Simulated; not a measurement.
A decomposition energy, worked out: Ga2B3As5

Computed with DFT PBE, scalar-relativistic, plane waves, PAW. Settings: cutoff 420 eV, Γ-centred meshes spaced at most about 0.3 Å⁻¹ (2π included), Gaussian smearing. No spin polarisation.

Formation energies are uncorrected and refer to the elements' standard structures at the same level.

All energies are static (0 K, no zero-point motion). The reference form of As is held partly by dispersion forces, which this level lacks.

A trial structure of Ga2B3As5 (reached from: Ga and B ordered on zinc blende sites; relaxed: space group I-4m2 (No. 119), a = 3.625 Å, c = 26.517 Å) has a formation energy of 0.009 eV/atom. At its composition the lowest mixture among the elements and 4 reference phases computed alike (others may be missing) consists of these:

```json
{"phase": "As (solid)", "source": "element", "ΔE_f (eV/atom)": "-0.001"}
{"phase": "B6As (R-3m)", "source": "Materials Project", "ΔE_f (eV/atom)": "-0.174"}
{"phase": "GaAs (F-43m)", "source": "COD", "ΔE_f (eV/atom)": "-0.352"}
```

The lowest database cell of As (-0.001) lies slightly below the reference, hence the non-zero entry.

**Question.** Write the balanced decomposition and find its energy per atom, per formula unit and per mole of formula units.

**Answer.** Balancing Ga, B and As gives 2 Ga2B3As5 → 5 As + B6As + 4 GaAs. The left side holds 20 atoms, and the products take 5/20 (As), 7/20 (B6As) and 8/20 (GaAs) of them. The mixture therefore lies at 5/20 × (-0.001) + 7/20 × (-0.174) + 8/20 × (-0.352) = -0.202 eV/atom. The reaction energy is -0.202 − (0.009) = -0.211 eV/atom. Times 10 atoms that is -2.110 eV per Ga2B3As5, and times 96.485 it is -204 kJ per mole of Ga2B3As5. Decomposition is downhill, so the trial structure is unstable against this mixture.
